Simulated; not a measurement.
Below is a relaxed structure of BeH2. The cell was found from a structure generator's guess, not taken from experiment.

Method: DFT PBE, scalar-relativistic, plane waves, PAW. Cutoff 420 eV, Γ-centred mesh, Gaussian smearing, no spin polarisation.

```
Be H
1.0
     3.23845   -3.14492    0.00000
     3.23845    3.14492    0.00000
    -3.23409    0.00000    4.72578
Be H
4 8
Direct
  0.76473 0.65108 0.74531
  0.34892 0.23527 0.25469
  0.85372 0.95709 0.25164
  0.04291 0.14628 0.74836
  0.46024 0.53976 0.50000
  0.74004 0.65671 0.99204
  0.78977 0.97758 0.75815
  0.01464 0.45613 0.71902
  0.02242 0.21023 0.24185
  0.54387 0.98536 0.28098
  0.34329 0.25996 0.00796
  0.08255 0.91745 0.50000
```

The zero of energy is the elements' standard structures at the same level (H₂ as a molecule); no fitted shifts are applied.

Task: Find its symmetry and describe it.

Result: C2 (No. 5). Conventional cell: a = 6.477 Å, b = 6.290 Å, c = 5.726 Å, β = 124.4°. Be on its first site has 4 H at 1.42–1.45 Å; around Be on its second site lie 4 H at 1.42–1.47 Å; H on a site of symmetry 2 is surrounded by 2 Be at 1.42 Å; H on a site of symmetry 1 has 2 Be at 1.45 Å; 3 more sites not described.

Task: What is its formation energy per atom?

Result: +0.002 eV/atom. The formation energy is too near zero to say whether this cell lies below the elements.

Task: Is it a metal?

Result: No, the gap on the 6×6×6 mesh is 4.34 eV.

The last run used a 6×6×6 mesh for its 12-atom cell and Gaussian smearing of 0.02 eV. Kohn–Sham gaps at this level usually fall short of measured ones. With hydrogen, zero-point motion can shift formation energies by some tens of meV/atom. This cell was reached by moving the atoms of another relaxed cell at random and relaxing again, last within the group found; it had no such test of its own.

Wall time of the runs with 12 atoms in the input, where recorded: PBE single point, 0.82 s; PBE cell relaxation, 12 s. They ran on 4 threads of Arm Neoverse V2. Launch command: `dft run input.yaml --threads 4 --pin off --max-ram 8192MiB --backend cpu --events-out ev --progress --plain --runs-dir out`. The times give a sense of scale, and aren't a controlled comparison. The hosts were shared with other jobs. The program was a development build.
